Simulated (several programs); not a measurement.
# What each method gives for PtSSe (Janus 1T monolayer)

PtSSe as a Janus 1T monolayer, relaxed with r2SCAN in the unnamed code, was computed with several methods. In-plane lattice: a = 3.620 Å, b = 3.620 Å, γ = 120.0°; thickness between the outer nuclei 2.56 Å. Pt has 3 S at 2.42 Å and 3 Se at 2.48 Å; S has 3 Pt at 2.42 Å; Se has 3 Pt at 2.48 Å. No spin polarisation. The prototype was imposed, so other structures may be more stable.

```yaml
crystal:
  lattice:
    - [3.61956, 0.00000, 0.00000]
    - [-1.80978, 3.13463, 0.00000]
    - [0.00000, 0.00000, 29.87351]
  atoms:
    - { symbol: Pt, position: [0.00000, 0.00000, 0.30266] }
    - { symbol: S, position: [0.33333, 0.66667, 0.34345] }
    - { symbol: Se, position: [0.66667, 0.33333, 0.25770] }
```
The sheet repeats along a and b alone.

Gaps and times are for a single point on this cell. Times are rough, from shared hosts (AMD EPYC 7R13 Processor; Arm Neoverse V2; NVIDIA H100 80GB HBM3), and each method has its own mesh and cell size. PM6 (MOPAC), PM7 (MOPAC), GFN1-xTB (tblite), GFN2-xTB (tblite) treat a cluster of cells at its zone centre, which samples few k points: where these miss a band edge, the gap comes out too large for that reason alone. Gaps from k meshes are read at a limited set of points (mesh, symmetry points, PBE's band edges), so each method's own least gap may be somewhat smaller. xTB and the PM methods were fitted mostly to molecules, and can miss a solid's gap by electronvolts. Minimal bases can be far off for gaps. Times of the plane-wave ladder aren't listed, since it ran on unlike processors and cards. GLLB-SC's gap includes the derivative discontinuity. d marks a direct gap, i an indirect one (no mark: not told apart), a dash a value that wasn't computed or didn't pass its checks.

```json
{"method": "GFN1-xTB (tblite)", "kind": "tight binding", "gap (eV)": "1.51", "atoms computed": "cluster", "processor time": "–"}
{"method": "GFN2-xTB (tblite)", "kind": "tight binding", "gap (eV)": "0.80", "atoms computed": "cluster", "processor time": "–"}
{"method": "PBE+SOC", "kind": "semilocal", "gap (eV)": "1.40 i", "atoms computed": "3", "processor time": "–"}
{"method": "light PBE (260 eV and a coarse mesh)", "kind": "light plane-wave", "gap (eV)": "1.53 i", "atoms computed": "3", "processor time": "5.8 s"}
{"method": "PM6 (MOPAC)", "kind": "semi-empirical", "gap (eV)": "4.78", "atoms computed": "cluster", "processor time": "–"}
{"method": "PM7 (MOPAC)", "kind": "semi-empirical", "gap (eV)": "4.88", "atoms computed": "cluster", "processor time": "–"}
{"method": "PBE/single zeta (GPAW)", "kind": "small basis", "gap (eV)": "1.54 i", "atoms computed": "3", "processor time": "–"}
{"method": "LDA", "kind": "semilocal", "gap (eV)": "1.46 i", "atoms computed": "3", "processor time": "–"}
{"method": "PBE", "kind": "semilocal", "gap (eV)": "1.55 i", "atoms computed": "3", "processor time": "–"}
{"method": "HSE06", "kind": "hybrid", "gap (eV)": "2.29 i", "atoms computed": "3", "processor time": "–"}
{"method": "PBE0", "kind": "hybrid", "gap (eV)": "2.94 i", "atoms computed": "3", "processor time": "–"}
{"method": "LC-ωPBE", "kind": "hybrid", "gap (eV)": "6.83 i", "atoms computed": "3", "processor time": "–"}
{"method": "r2SCAN", "kind": "semilocal", "gap (eV)": "1.77 i", "atoms computed": "3", "processor time": "–"}
{"method": "Hartree-Fock", "kind": "exact exchange", "gap (eV)": "7.57 i", "atoms computed": "3", "processor time": "–"}
{"method": "HSE06+SOC", "kind": "hybrid", "gap (eV)": "2.15 i", "atoms computed": "3", "processor time": "–"}
{"method": "GLLB-SC (GPAW)", "kind": "model potential", "gap (eV)": "2.34", "atoms computed": "3", "processor time": "–"}
```

Against HSE06 (2.29 eV) and with closed or daggered gaps left aside, the nearest gap at the points sampled is that of GLLB-SC (GPAW) (+0.05 eV) and the farthest that of Hartree-Fock (+5.28 eV). HSE06 is only a yardstick of convenience, and nearness to it can be luck.

Only the rows marked +SOC include spin-orbit coupling.
